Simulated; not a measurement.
The cell is SrFBr (Janus 1T monolayer); cell and atoms were relaxed with r2SCAN. The sheet's in-plane cell has a = 4.110 Å, b = 4.110 Å (γ = 120.0°), and its outermost atoms lie 2.65 Å apart along the normal. Around Sr lie 3 F at 2.52 Å and 3 Br at 2.98 Å; around F lie 3 Sr at 2.52 Å; around Br lie 3 Sr at 2.98 Å.

The questions ask for values computed with an electronic-structure code on this geometry. All values are calculated for a non-magnetic cell, which may be hypothetical.

Q: What gap does PBE give, and where are the band edges?

A: The PBE gap is direct at Γ: 3.84 eV.

Q: What does LDA give for the gap (12×12×1 mesh)?

A: With LDA the gap is 3.86 eV and direct, at Γ. The gap differs by +0.02 eV from PBE's.

Q: Estimate the gap with r2SCAN on 12×12×1.

A: With r2SCAN the gap is 4.47 eV and direct, at Γ. The gap differs by +0.63 eV from PBE's.

Q: Estimate the gap with HSE06 on 6×6×1.

A: The HSE06 gap is direct at Γ: 4.83 eV. The gap differs by +0.99 eV from PBE's.

The runs are scalar-relativistic, without spin-orbit coupling.

The meshes of the hybrids are coarse, so their gaps aren't converged to the digits shown.

For some runs the program warns that the potential is rough where the density is thin, which bears on empty states near the vacuum.

Wall time of the runs with 3 atoms in the input: LDA single point, 5.8 s; PBE band structure, 7.8 s; r2SCAN single point, 14 s; PBE relaxation, 16 s; r2SCAN relaxation, 27 s; HSE06 single point, 2.2 min. They ran on 4 threads of Intel Xeon Platinum 8375C (Ice Lake). The times give a sense of scale, and aren't a controlled comparison. The hosts were shared, so the times are rough. The program was a development build.
